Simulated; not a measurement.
Structure relaxation of MoH

Computed with DFT PBE, scalar-relativistic, plane waves, PAW. Cutoff 420 eV, Γ-centred k mesh, Gaussian smearing, no spin polarisation in the final step.

MoH was placed on the tungsten carbide structure type (P-6m2, No. 187), with Mo in place of W, H in place of C, at a guessed volume.

```
H Mo
1.0
     2.81210    0.00000    0.00000
    -1.40605    2.43535    0.00000
     0.00000    0.00000    2.74278
H Mo
1 1
Direct
  0.66667 0.33333 0.50000
  0.00000 0.00000 0.00000
```

Cell and atoms relax at zero pressure; the relaxation can't lower the symmetry of the start.

The zero of energy is the elements' standard structures at the same level (H₂ as a molecule); no fitted shifts are applied.

Task: Describe the relaxed structure.

Result: It keeps P-6m2 (No. 187). The result has the tungsten carbide structure. Conventional cell: a = 2.912 Å, c = 2.573 Å. Around H lie 6 Mo at 2.12 Å; Mo is coordinated by 6 H at 2.12 Å.

Space group P-6m2 (No. 187). a = 2.912 Å, b = 2.912 Å, c = 2.573 Å, α = 90.00°, β = 90.00°, γ = 120.00°
| atom | site | symmetry | x | y | z |
| --- | --- | --- | --- | --- | --- |
| H | 1f | -6m2 | 0.6667 | 0.3333 | 0.5000 |
| Mo | 1a | -6m2 | 0.0000 | 0.0000 | 0.0000 |

Task: What are its volume, energy, density and gap?

Result: The volume per atom is 9.45 Å³, the density is 8.52 g/cm³ and the energy over the elements is 0.51 eV/atom. The gap on the 24×24×20 mesh is 0 eV (a metal).

The final run used a 24×24×20 mesh on its 2-atom cell and 0.10 eV smearing. The k mesh leaves about 4 meV/atom of noise in metals. Symmetry constrained the relaxation, so the result can be a saddle point.

Cost: 2 runs of about 2.6 core-minutes in all, on Arm Neoverse V1 (shared hosts).